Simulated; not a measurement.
# Trial structures of Sc₃Ge: starts and ends

Theory: DFT PBE, scalar-relativistic, plane waves, PAW. Settings: cutoff 420 eV, Γ-centred meshes spaced at most about 0.3 Å⁻¹, and about 0.25 Å⁻¹ or finer for metals (2π included), Gaussian smearing. Collinear spin in cells that started with moments and kept them past the coarse steps, no spin elsewhere.

Each guess was relaxed in cell and atoms at zero pressure, within the symmetry of its start. Temperature and zero-point effects are left out. Coordination counts Sc atoms around Ge (those within 1.25 times the shortest such distance or 1.15 times the sum of covalent radii; a plus sign parts nearer from farther groups).

```tsv
guess	made from	start group	V start (Å³/atom)	end group	V end (Å³/atom)	coordination at the end	gap on mesh (eV)	largest moment (μB)	E over the lowest end (meV/atom)
1	MgSn3 type	P-6m2	19.0	P-6m2	22.4	Ge 6	0	-	174
2	Al3Cu type	P4/mmm	18.1	P4/mmm	21.9	Ge 8	0	-	82
3	Na3In type	Fm-3m	24.9	Fm-3m (BiF3 (D0_3))	20.6	Ge 8+6	0	0.5	190
4	random cell	P4/mmm	20.5	?	?	?	?	?	?
5	Fe3Pt type	P4/mmm	19.4	Pm-3m (Cu3Au (L1_2))	20.8	Ge 12	0	0.5	0
```

Guess 4 as it starts:

```cif
data_structure
_symmetry_space_group_name_H-M 'P4/mmm'
_symmetry_Int_Tables_number 123
_cell_length_a 4.3450
_cell_length_b 4.3450
_cell_length_c 4.3512
_cell_angle_alpha 90.000
_cell_angle_beta 90.000
_cell_angle_gamma 90.000
_cell_volume 82.14
loop_
_atom_site_label
_atom_site_type_symbol
_atom_site_symmetry_multiplicity
_atom_site_Wyckoff_symbol
_atom_site_fract_x
_atom_site_fract_y
_atom_site_fract_z
_atom_site_occupancy
Sc1 Sc 2 e 0.00000 0.50000 0.50000 1
Sc2 Sc 1 a 0.00000 0.00000 0.00000 1
Ge1 Ge 1 d 0.50000 0.50000 0.50000 1
```

**Question.** Fill in the missing row: what does this guess relax into, and where does it rank?

**Answer.** It ends in space group P4/mmm (No. 123), with a = 5.496 Å, c = 3.223 Å, 24.3 Å³/atom and no gap, without spin. It lies 0.53 eV/atom over the lowest end, above guess 3 and so the highest of the set. Counting Sc atoms around Ge, this end has Ge 4 and the lowest (guess 5) has Ge 12.

```yaml
crystal:
  lattice:
    - [5.49578, 0.00000, 0.00000]
    - [0.00000, 5.49578, 0.00000]
    - [0.00000, 0.00000, 3.22312]
  atoms:
    - { symbol: Sc, position: [0.00000, 0.50000, 0.50000] }
    - { symbol: Sc, position: [0.50000, 0.00000, 0.50000] }
    - { symbol: Sc, position: [0.00000, 0.00000, 0.00000] }
    - { symbol: Ge, position: [0.50000, 0.50000, 0.50000] }
```

Formation energies are uncorrected and refer to the elements' standard structures at the same level.

**Question.** Is the lowest end bound against the elements?

**Answer.** Yes: its formation energy is −0.40 eV/atom. Whether it is stable depends on the other phases of the system, which aren't compared here.

A magnetic state wasn't ruled out in cells without spin, among them P4/mmm at 21.9 Å³/atom, P-6m2. The magnetic state reached may not be the lowest. Cells relaxed within their symmetry can be saddle points. A lower structure may well exist outside this small set. Some types were kept out of the candidates beforehand, so the set may lack a known form.

Run times: 5 of the runs behind this (PBE cell relaxation; inputs of 4 atoms) took 67 s to 5.1 min of wall time each (median 2.4 min), on one thread of Arm Neoverse V1. Launch command: `dft run input.yaml --threads 1 --pin off --max-ram 2560MiB --backend cpu --events-out ev --progress --plain --runs-dir out`. The hosts were shared with other jobs. The program was a development build.
